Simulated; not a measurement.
Method: DFT PBE, scalar-relativistic, plane waves, PAW. All cells share a 420 eV cutoff and Γ-centred k meshes spaced at most about 0.3 Å⁻¹ (about 0.25 or finer for metals, 2π included). No spin polarisation.

Each guess is relaxed in cell and atoms at zero pressure, on a coarse mesh first where it starts far from rest and then on a converged one. The steps can't lower the symmetry of the start, but it can rise. Energies are static (0 K, no zero-point motion).

Two unrelaxed guesses for BeB:

Guess 1.

```cif
data_structure
_symmetry_space_group_name_H-M 'P6/mmm'
_symmetry_Int_Tables_number 191
_cell_length_a 2.0988
_cell_length_b 2.0988
_cell_length_c 4.0655
_cell_angle_alpha 90.000
_cell_angle_beta 90.000
_cell_angle_gamma 120.000
_cell_volume 15.51
loop_
_atom_site_label
_atom_site_type_symbol
_atom_site_symmetry_multiplicity
_atom_site_Wyckoff_symbol
_atom_site_fract_x
_atom_site_fract_y
_atom_site_fract_z
_atom_site_occupancy
Be1 Be 1 b 0.00000 0.00000 0.50000 1
B1 B 1 a 0.00000 0.00000 0.00000 1
```

Guess 2.

```cif
data_structure
_symmetry_space_group_name_H-M 'P-6m2'
_symmetry_Int_Tables_number 187
_cell_length_a 2.3872
_cell_length_b 2.3872
_cell_length_c 9.4534
_cell_angle_alpha 90.000
_cell_angle_beta 90.000
_cell_angle_gamma 120.000
_cell_volume 46.65
loop_
_atom_site_label
_atom_site_type_symbol
_atom_site_symmetry_multiplicity
_atom_site_Wyckoff_symbol
_atom_site_fract_x
_atom_site_fract_y
_atom_site_fract_z
_atom_site_occupancy
Be1 Be 2 g 0.00000 0.00000 0.66667 1
Be2 Be 1 a 0.00000 0.00000 0.00000 1
B1 B 2 h 0.33333 0.66667 0.83333 1
B2 B 1 f 0.66667 0.33333 0.50000 1
```

**Question.** Which guess leads to the lower structure, and by how much?

**Answer.** Guess 2 ends lower, by 0.42 eV/atom. Guess 1: P6/mmm at 7.8 Å³/atom → P6/mmm at 8.4 Å³/atom; Guess 2: P-6m2 at 7.8 Å³/atom → P-6m2 at 7.1 Å³/atom. Counting B atoms around Be (those within 1.25 times the shortest such distance or 1.15 times the sum of covalent radii, 1.27 where that leaves under three; the shortest distance is added where it exceeds 1.18 times the sum of covalent radii), the end of guess 1 has Be 2 from 2.5 Å and the end of guess 2 has Be 6. The end of guess 1 holds B–B nets (shortest 1.96 Å); in the end of guess 2 the shortest B–B distance is 2.27 Å. End of guess 1. Conventional cell: a = 1.961 Å, c = 5.069 Å. Be has 6 Be at 1.96 Å; B has 6 B at 1.96 Å. End of guess 2. Conventional cell: a = 2.274 Å, c = 9.469 Å. Be on a site of symmetry 3m is surrounded by 6 B at 2.05–2.06 Å and 6 Be at 2.27 Å; Be on a site of symmetry -6m2 is surrounded by 6 B at 2.05 Å and 6 Be at 2.27 Å; B on a site of symmetry 3m is surrounded by 6 Be at 2.05–2.06 Å and 6 B at 2.27 Å; 1 more site not described.

Cells without such a test can be saddle points. Shaken at random and relaxed again, the end of guess 2 falls into a cell with space group P-6m2 (No. 187), 0.47 eV/atom lower, so it is a saddle point or a shallow minimum. Neither end is the lowest form computed: that has the CrB type, space group Cmcm (No. 63) and lies 0.57 eV/atom below the better end. Even the lowest of the cells shown lies +0.64 eV/atom against the elements. No dispersion correction is applied, so the spacing and binding between layers, chains or molecules are poorly described (P6/mmm), and this can change margins and order among such cells. Some candidate types were left out of the draw beforehand, so a known form may be missing.
